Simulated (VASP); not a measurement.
# InGa3N4 (P4/mmm) in VASP: notebook

Runs on InGa3N4. Level: PBE. Tasks: single point.

All numbers are computed with VASP 6.6.1; they aren't measurements. Logs are shortened: lines on timing, memory, paths and dates and some standing lists are left out, and cuts for length are marked.

**1. The crystal as given**

The structure is tetragonal, space group P4/mmm (No. 123). The conventional cell has a = 3.128 Å, b = 3.128 Å, c = 8.763 Å, α = 90.00°, β = 90.00°, γ = 90.00°. Around In (site symmetry 4/mmm) lie 6 N at 2.21 to 2.33 Å. Ga (site symmetry 4/mmm) is surrounded by 6 N at 2.05 to 2.21 Å. Ga (site symmetry 4mm) is surrounded by 6 N at 2.06 to 2.32 Å. N (site symmetry 4mm) is surrounded by 5 Ga at 2.05 to 2.21 Å and 1 In at 2.33 Å. Around N (site symmetry 4/mmm) lie 6 Ga at 2.06 to 2.21 Å. N (site symmetry 4/mmm) has 4 In at 2.21 Å and 2 Ga at 2.32 Å as nearest neighbours.

The cell was built by a generator and needn't be a form met in nature.

**2. Single point, PBE, collinear spin, typed start**

Contents of INCAR:

```
SYSTEM = InGa3N4
  PREC = Accurate
  ENCUT = 520
  EDIFF = 1E-7
  ISMEAR = 0
  SIGMA = 0.1
  LREAL = .False.
  LASPH = .True.
  NELM = 150
  ALGO = Fast
  ISIF = 2
  LWAVE = .False.
  LCHARG = .False.
  ISPIN = 2
  MAGMOM = 0 0 0 0 1 1 1 1
  LORBIT = 11
  GGA = PE
  NBANDS = 50
```

Contents of KPOINTS:

```
Automatic mesh
0
Gamma
  6 6 2
  0 0 0
```

Contents of POSCAR:

```
InGa3N4
1.0
    3.1278708781      0.0000000000      0.0000000000
    0.0000000000      3.1278708781      0.0000000000
    0.0000000000      0.0000000000      8.7629938729
In Ga N
1 3 4
Direct
    0.0000000000      0.0000000000      0.5000000000
    0.0000000000      0.0000000000      0.0000000000
    0.5000000000      0.5000000000      0.2351419136
    0.5000000000      0.5000000000      0.7648580864
    0.0000000000      0.0000000000      0.7655111582
    0.5000000000      0.5000000000      0.0000000000
    0.0000000000      0.0000000000      0.2344888418
    0.5000000000      0.5000000000      0.5000000000
```

Potentials or basis: VASP PAW PBE potentials, release 64 (In_d, Ga_d, N).

Command:

```console
cat potpaw_PBE.64/In_d/POTCAR potpaw_PBE.64/Ga_d/POTCAR potpaw_PBE.64/N/POTCAR > POTCAR
mpirun -np 1 vasp_std > vasp.out
```

OUTCAR:

```text
SYSTEM = InGa3N4
   PREC = Accurate
   ENCUT = 520
   EDIFF = 1E-7
   ISMEAR = 0
   LREAL = .False.
   LASPH = .True.
   NELM = 150
   ISIF = 2
   ISPIN = 2
   LORBIT = 11
   GGA = PE

 ion  position               nearest neighbor table
   1  0.000  0.000  0.500-   8 2.21   8 2.21   8 2.21   8 2.21   5 2.33   7 2.33   4 3.21   4 3.21
                             3 3.21   4 3.21   3 3.21   3 3.21   4 3.21   3 3.21
   2  0.000  0.000  0.000-   5 2.05   7 2.05   6 2.21   6 2.21   6 2.21   6 2.21
   3  0.500  0.500  0.235-   6 2.06   7 2.21   7 2.21   7 2.21   7 2.21   8 2.32   1 3.21   1 3.21
                             1 3.21   1 3.21
   4  0.500  0.500  0.765-   6 2.06   5 2.21   5 2.21   5 2.21   5 2.21   8 2.32   1 3.21   1 3.21
                             1 3.21   1 3.21
   5  0.000  0.000  0.766-   2 2.05   4 2.21   4 2.21   4 2.21   4 2.21   1 2.33
   6  0.500  0.500  0.000-   3 2.06   4 2.06   2 2.21   2 2.21   2 2.21   2 2.21
   7  0.000  0.000  0.234-   2 2.05   3 2.21   3 2.21   3 2.21   3 2.21   1 2.33
   8  0.500  0.500  0.500-   1 2.21   1 2.21   1 2.21   1 2.21   4 2.32   3 2.32

  LATTYP: Found a simple tetragonal cell.
 ALAT       =     3.1278708781
 C/A-ratio  =     2.8015842771

  Lattice vectors:

 A1 = (   3.1278708781,   0.0000000000,   0.0000000000)
 A2 = (   0.0000000000,   3.1278708781,   0.0000000000)
 A3 = (   0.0000000000,   0.0000000000,   8.7629938729)

Analysis of symmetry for initial positions (statically):
=====================================================================
 Subroutine PRICEL returns:
 Original cell was already a primitive cell.

 Routine SETGRP: Setting up the symmetry group for a
 simple tetragonal supercell.

 Subroutine GETGRP returns: Found 16 space group operations
 (whereof 16 operations were pure point group operations)
 out of a pool of 16 trial point group operations.

The static configuration has the point symmetry D_4h.

Analysis of symmetry for dynamics (positions and initial velocities):
=====================================================================
 Subroutine PRICEL returns:
 Original cell was already a primitive cell.

 Routine SETGRP: Setting up the symmetry group for a
 simple tetragonal supercell.

 Subroutine GETGRP returns: Found 16 space group operations
 (whereof 16 operations were pure point group operations)
 out of a pool of 16 trial point group operations.

The dynamic configuration has the point symmetry D_4h.

Analysis of structural, dynamic, and magnetic symmetry:
=====================================================================
 Subroutine PRICEL returns:
 Original cell was already a primitive cell.

 Routine SETGRP: Setting up the symmetry group for a
 simple tetragonal supercell.

 Subroutine GETGRP returns: Found 16 space group operations
 (whereof 16 operations were pure point group operations)
 out of a pool of 16 trial point group operations.

The overall configuration has the point symmetry D_4h.

 Subroutine INISYM returns: Found 16 space group operations
 (whereof 16 operations are pure point group operations),
 and found     1 'primitive' translations

----------------------------------------------------------------------------------------

                                     Primitive cell

  volume of cell :      85.7334

  direct lattice vectors                    reciprocal lattice vectors
     3.127870878  0.000000000  0.000000000     0.319706292  0.000000000  0.000000000
     0.000000000  3.127870878  0.000000000     0.000000000  0.319706292  0.000000000
     0.000000000  0.000000000  8.762993873     0.000000000  0.000000000  0.114116250

  length of vectors
     3.127870878  3.127870878  8.762993873     0.319706292  0.319706292  0.114116250

  position of ions in fractional coordinates (direct lattice)
     0.000000000  0.000000000  0.500000000
     0.000000000  0.000000000  0.000000000
     0.500000000  0.500000000  0.235141914
     0.500000000  0.500000000  0.764858086
     0.000000000  0.000000000  0.765511158
     0.500000000  0.500000000  0.000000000
     0.000000000  0.000000000  0.234488842
     0.500000000  0.500000000  0.500000000

  ion indices of the primitive-cell ions
   primitive index   ion index
                 1           1
                 2           2
                 3           3
                 4           4
                 5           5
                 6           6
                 7           7
                 8           8

----------------------------------------------------------------------------------------

 KPOINTS: Automatic mesh

Automatic generation of k-mesh.
 Grid dimensions read from file:
 generate k-points for:    6    6    2

 Generating k-lattice:

  Cartesian coordinates                     Fractional coordinates (reciprocal lattice)
     0.053284382  0.000000000  0.000000000     0.166666667  0.000000000  0.000000000
     0.000000000  0.053284382  0.000000000     0.000000000  0.166666667  0.000000000
     0.000000000  0.000000000  0.057058125     0.000000000  0.000000000  0.500000000

  Length of vectors
     0.053284382  0.053284382  0.057058125

  Shift w.r.t. Gamma in fractional coordinates (k-lattice)
     0.000000000  0.000000000  0.000000000

 Subroutine IBZKPT returns following result:
 ===========================================

 Found     20 irreducible k-points:

 Following reciprocal coordinates:
            Coordinates               Weight
  0.000000  0.000000  0.000000      1.000000
  0.166667  0.000000  0.000000      4.000000
  0.333333  0.000000  0.000000      4.000000
  0.500000  0.000000  0.000000      2.000000
  0.166667  0.166667  0.000000      4.000000
  0.333333  0.166667  0.000000      8.000000
[... 12 lines left out ...]
  0.500000  0.333333  0.500000      4.000000
  0.500000  0.500000  0.500000      1.000000
   k-points           NKPTS =     20   k-points in BZ     NKDIM =     20   number of bands    NBANDS=     50
   number of dos      NEDOS =    301   number of ions     NIONS =      8
   total plane-waves  NPLWV =  40320
   dimension x,y,z NGX =    24 NGY =   24 NGZ =   70
   dimension x,y,z NGXF=    48 NGYF=   48 NGZF=  140
   ions per type =               1   3   4
   NGX,Y,Z   is equivalent  to a cutoff of  12.76, 12.76, 13.28 a.u.
   NGXF,Y,Z  is equivalent  to a cutoff of  25.51, 25.51, 26.56 a.u.
 SYSTEM =  InGa3N4
   PREC   = accura    normal or accurate (medium, high low for compatibility)
   ISTART =      0    job   : 0-new  1-cont  2-samecut
   ICHARG =      2    charge: 1-file 2-atom 10-const
   ISPIN  =      2    spin polarized calculation?
   LNONCOLLINEAR =      F non collinear calculations
   LSORBIT =      F    spin-orbit coupling
   LASPH  =      T    aspherical Exc in radial PAW
   ENCUT  =  520.0 eV  38.22 Ry    6.18 a.u.   5.82  5.82 16.29*2*pi/ulx,y,z
   NELM   =    150;   NELMIN=  2; NELMDL= -5     # of ELM steps
   EDIFF  = 0.1E-06   stopping-criterion for ELM
   LREAL  =      F    real-space projection
   EDIFFG = 0.1E-05   stopping-criterion for IOM
   NSW    =      0    number of steps for IOM
   IBRION =     -1    ionic relax: 0-MD 1-quasi-New 2-CG
   NFREE  =      0    steps in history (QN), initial steepest desc. (CG)
   ISIF   =      2    stress and relaxation
   ISYM   =      2    0-nonsym 1-usesym 2-fastsym
   POTIM  = 0.5000    time-step for ionic-motion
   TEBEG  =    0.0;   TEEND  =   0.0 temperature during run
   PSTRESS=    0.0 pullay stress
   NELECT =      72.0000    total number of electrons
   NUPDOWN=      -1.0000    fix difference up-down
   EMIN   =  10.00;   EMAX   =-10.00  energy-range for DOS
   EFERMI =   0.00;   METHOD = LEGACY
   ISMEAR =     0;   SIGMA  =   0.10  broadening in eV -4-tet -1-fermi 0-gaus
   EFERMI_NEDOS =   21; number of points for ismear=-14 and -15
   IALGO  =     68    algorithm
   IMIX   =      4    mixing-type and parameters
     AMIX     =   0.40;   BMIX     =  1.00
     AMIX_MAG =   1.60;   BMIX_MAG =  1.00
  volume/ion in A,a.u.               =      10.72        72.32
  Fermi-wavevector in a.u.,A,eV,Ry     =   1.544551  2.918778 32.458577  2.385638
  Thomas-Fermi vector in A             =   2.650056
   LORBIT       =     11    0 simple, 1 ext, 2 COOP (PROOUT), +10 PAW based schemes
   GGA     = PE    functional components
   LHFCALC =     F    Hartree Fock is set to
   AEXX    =    0.0000 exact exchange contribution
   IVDW    =     0    specifies the selected vdW correction
   LEPSILON=     F    determine dielectric tensor
   LRPA    =     F    only Hartree local field effects (RPA)
 spin polarized calculation
 RMM-DIIS sequential band-by-band and
 Gauss-broadening in eV      SIGMA  =   0.10
  energy-cutoff  :      520.00
  volume of cell :       85.73
 maximum number of plane-waves:      2344
 NGX is ok and might be reduce to    24
   NGX = 11   NGY = 11   NGZ = 33

 number of electron      71.9999953 magnetization      -0.0000458

 number of electron      71.9999953 magnetization       0.0000249

 Free energy of the ion-electron system (eV)
  ---------------------------------------------------
  ext. energy  EPLUGINS =         0.00000000
  ---------------------------------------------------
  free energy    TOTEN  =       -43.39144621 eV

  energy without entropy =      -43.38759237  energy(sigma->0) =      -43.38951929

 E-fermi :   7.9351     XC(G=0): -12.5201

 val. band max:        7.9341476065   @ k =   0.0000   0.0000   0.0000
 cond. band min:       8.8259178926   @ k =   0.5000   0.5000   0.0000
 fundamental gap:      0.8917702861
 Fermi energy:         7.9351151547

 spin component 1

 k-point     1 :       0.0000    0.0000    0.0000
  band No.  band energies     occupation
      1      -8.6598      1.00000
      2      -8.0336      1.00000
      3      -7.5843      1.00000
      4      -7.5723      1.00000
      5      -6.4720      1.00000
      6      -6.4489      1.00000
[... 40 lines left out ...]
     47      19.6703      0.00000
     48      19.8335      0.00000
[... 967 lines left out ...]
     47      18.4098      0.00000
     48      18.4128      0.00000
 Fermi energy:         7.9351151547

 spin component 2

 k-point     1 :       0.0000    0.0000    0.0000
  band No.  band energies     occupation
      1      -8.6598      1.00000
      2      -8.0336      1.00000
      3      -7.5843      1.00000
      4      -7.5723      1.00000
      5      -6.4720      1.00000
      6      -6.4489      1.00000
[... 40 lines left out ...]
     47      19.6766      0.00000
     48      19.9000      0.00000
[... 967 lines left out ...]
     47      18.4101      0.00000
     48      18.4251      0.00000
 [bands above 48 left out]

------------------------ aborting loop because EDIFF is reached ----------------------------------------

  FORCE on cell =-STRESS in cart. coord.  units (eV):
  Direction    XX          YY          ZZ          XY          YZ          ZX
  --------------------------------------------------------------------------------------
  -------------------------------------------------------------------------------------
  Total        0.1366057      0.1366057      0.1891761      0.0000000      0.0000000     -0.0000000
  in kB        2.5528735      2.5528735      3.5353042      0.0000000      0.0000000     -0.0000000
  external PRESSURE =       2.8803504 kB  Pullay stress =       0.0000000 kB

 VOLUME and BASIS-vectors are now :
 -----------------------------------------------------------------------------
  energy-cutoff  :      520.00
  volume of cell :       85.73
      direct lattice vectors                 reciprocal lattice vectors
     3.127870878  0.000000000  0.000000000     0.319706292  0.000000000  0.000000000
     0.000000000  3.127870878  0.000000000     0.000000000  0.319706292  0.000000000
     0.000000000  0.000000000  8.762993873     0.000000000  0.000000000  0.114116250

 POSITION                                       TOTAL-FORCE (eV/Angst)
 -----------------------------------------------------------------------------------
      0.00000      0.00000      4.38150         0.000000      0.000000      0.000000
      0.00000      0.00000      0.00000         0.000000      0.000000      0.000000
      1.56394      1.56394      2.06055        -0.000000     -0.000000      0.010259
      1.56394      1.56394      6.70245         0.000000     -0.000000     -0.010259
      0.00000      0.00000      6.70817         0.000000      0.000000      0.005998
      1.56394      1.56394      0.00000         0.000000      0.000000      0.000000
      0.00000      0.00000      2.05482         0.000000      0.000000     -0.005998
      1.56394      1.56394      4.38150         0.000000      0.000000      0.000000
 -----------------------------------------------------------------------------------
    total drift:                                0.000000     -0.000000      0.000000

  FREE ENERGIE OF THE ION-ELECTRON SYSTEM (eV)
  ---------------------------------------------------
  free  energy   TOTEN  =       -43.3914462138 eV

  energy  without entropy=      -43.3875923743  energy(sigma->0) =      -43.38951929

 total charge

# of ion       s       p       d       tot
------------------------------------------
    1        0.697   0.737  10.068  11.503
    2        0.724   0.696  10.159  11.578
    3        0.734   0.638  10.124  11.497
    4        0.734   0.638  10.124  11.497
    5        1.252   2.412   0.000   3.663
    6        1.246   2.445   0.000   3.691
    7        1.252   2.412   0.000   3.663
    8        1.258   2.430   0.000   3.688
--------------------------------------------------
tot          7.897  12.408  40.475  60.780

 magnetization (x)

# of ion       s       p       d       tot
------------------------------------------
    1       -0.000  -0.000   0.000  -0.000
    2       -0.000  -0.000  -0.000  -0.000
    3       -0.000  -0.000  -0.000  -0.000
    4       -0.000  -0.000  -0.000  -0.000
    5        0.000   0.000   0.000   0.000
    6        0.000   0.000   0.000   0.000
    7        0.000   0.000   0.000   0.000
    8        0.000   0.000   0.000   0.000
--------------------------------------------------
tot         -0.000   0.000   0.000   0.000
```

It took 5.5 min on 1 thread of Intel Xeon Platinum 8488C (Sapphire Rapids), shared host; peak memory 0.3 GiB.

Results:

* Free energy: -43.3914 eV
* Pressure: 0.3 GPa
* Largest force: 0.010 eV/Å
* Band gap on the k mesh: none (metal or under the smearing width)
* Net moment: 0.00 μB per cell
* Valence electrons inside the program's atomic spheres: In 11.50; Ga 11.58, 11.50; N 3.66, 3.69

Forces on the atoms (eV/Å):
```
In   0.000  0.000  0.000
Ga   0.000  0.000  0.000
Ga   0.000  0.000  0.010
Ga   0.000  0.000 -0.010
N    0.000  0.000  0.006
N    0.000  0.000  0.000
N    0.000  0.000 -0.006
N    0.000  0.000  0.000
```

Levels at points of the mesh, in eV from the Fermi level:
Spin up:
| k point | band 33 | band 34 | band 35 | band 36 | band 37 | band 38 | band 39 | band 40 |
| --- | --- | --- | --- | --- | --- | --- | --- | --- |
| (0.00, 0.00, 0.00) | -1.82 | -0.95 | -0.64 | -0.64 | 0.00 | 1.00 | 3.46 | 4.31 |
| (0.50, 0.00, 0.00) | -0.49 | -0.47 | -0.18 | -0.02 | 3.65 | 3.77 | 5.54 | 5.61 |
| (0.50, 0.50, 0.00) | -3.06 | -2.94 | -2.77 | -2.77 | -0.46 | 0.89 | 3.84 | 5.00 |
| (0.00, 0.00, 0.50) | -1.35 | -1.35 | -0.75 | -0.75 | 1.04 | 1.50 | 2.68 | 3.07 |
| (0.50, 0.00, 0.50) | -0.62 | -0.55 | -0.53 | -0.03 | 4.58 | 4.77 | 4.81 | 5.02 |
| (0.50, 0.50, 0.50) | -3.88 | -3.39 | -3.14 | -3.14 | 1.53 | 1.70 | 2.67 | 2.82 |
Spin down:
| k point | band 32 | band 33 | band 34 | band 35 | band 36 | band 37 | band 38 | band 39 | band 40 | band 41 |
| --- | --- | --- | --- | --- | --- | --- | --- | --- | --- | --- |
| (0.00, 0.00, 0.00) | -1.82 | -1.82 | -0.95 | -0.64 | -0.64 | 0.00 | 1.00 | 3.46 | 4.31 | 7.45 |
| (0.50, 0.00, 0.00) | -0.54 | -0.49 | -0.47 | -0.18 | -0.02 | 3.65 | 3.77 | 5.54 | 5.61 | 6.26 |
| (0.50, 0.50, 0.00) | -4.30 | -3.06 | -2.94 | -2.77 | -2.77 | -0.46 | 0.89 | 3.84 | 5.00 | 7.66 |
| (0.00, 0.00, 0.50) | -2.38 | -1.35 | -1.35 | -0.75 | -0.75 | 1.04 | 1.50 | 2.68 | 3.07 | 7.56 |
| (0.50, 0.00, 0.50) | -1.56 | -0.62 | -0.55 | -0.53 | -0.03 | 4.58 | 4.77 | 4.81 | 5.02 | 6.13 |
| (0.50, 0.50, 0.50) | -3.88 | -3.88 | -3.39 | -3.14 | -3.14 | 1.53 | 1.70 | 2.67 | 2.82 | 8.04 |

**3. Single point, PBE**

Contents of INCAR:

```
SYSTEM = InGa3N4
  ALGO = Fast
  EDIFF = 1E-6
  ENCUT = 520
  GGA = PE
  ISIF = 2
  ISMEAR = 0
  LASPH = .TRUE.
  LCHARG = .TRUE.
  LELF = .TRUE.
  LREAL = .FALSE.
  LVHAR = .TRUE.
  LWAVE = .FALSE.
  NBANDS = 46
  NELM = 100
  PREC = Accurate
  SIGMA = 0.1
```

Contents of KPOINTS:

```
k-points
0
G
  12 12 4
  0 0 0
```

Contents of POSCAR:

```
InGa3N4
1.0
    3.1260152906      0.0000000000      0.0000000000
    0.0000000000      3.1260152906      0.0000000000
    0.0000000000      0.0000000000      8.7597776601
In Ga N
1 3 4
Direct
    0.0000000000      0.0000000000      0.5000000000
    0.0000000000      0.0000000000      0.0000000000
    0.5000000000      0.5000000000      0.2353689506
    0.5000000000      0.5000000000      0.7646310494
    0.0000000000      0.0000000000      0.7659237561
    0.5000000000      0.5000000000      0.0000000000
    0.0000000000      0.0000000000      0.2340762439
    0.5000000000      0.5000000000      0.5000000000
```

Potentials or basis: VASP PAW PBE potentials, release 64 (In_d, Ga_d, N).

Command:

```console
cat potpaw_PBE.64/In_d/POTCAR potpaw_PBE.64/Ga_d/POTCAR potpaw_PBE.64/N/POTCAR > POTCAR
mpirun -np 1 vasp_std > vasp.out
```

It took 6.7 min on 1 thread of Intel Xeon Platinum 8488C (Sapphire Rapids), shared host; peak memory 0.39 GiB.

It converged, with:

```yaml
Free_energy: -43.3971 eV
Pressure: 0.5 GPa
Largest_force: 0.019 eV/Å
Band_gap_on_the_k_mesh: none (metal or under the smearing width)
```

Forces on the atoms (eV/Å):
```
In   0.000  0.000  0.000
Ga   0.000  0.000  0.000
Ga   0.000  0.000  0.010
Ga   0.000  0.000 -0.010
N    0.000  0.000 -0.019
N    0.000  0.000  0.000
N    0.000  0.000  0.019
N    0.000  0.000  0.000
```

Levels at points of the mesh, in eV from the Fermi level:
| k point | band 33 | band 34 | band 35 | band 36 | band 37 | band 38 | band 39 | band 40 |
| --- | --- | --- | --- | --- | --- | --- | --- | --- |
| (0.00, 0.00, 0.00) | -1.87 | -0.99 | -0.67 | -0.67 | -0.03 | 1.00 | 3.43 | 4.29 |
| (0.50, 0.00, 0.00) | -0.52 | -0.52 | -0.22 | 0.00 | 3.61 | 3.73 | 5.53 | 5.57 |
| (0.50, 0.50, 0.00) | -3.09 | -2.99 | -2.81 | -2.81 | -0.51 | 0.88 | 3.82 | 4.99 |
| (0.00, 0.00, 0.50) | -1.38 | -1.38 | -0.79 | -0.79 | 1.01 | 1.48 | 2.66 | 3.07 |
| (0.50, 0.00, 0.50) | -0.68 | -0.61 | -0.56 | -0.01 | 4.53 | 4.73 | 4.78 | 5.00 |
| (0.50, 0.50, 0.50) | -3.91 | -3.42 | -3.18 | -3.18 | 1.49 | 1.67 | 2.65 | 2.82 |
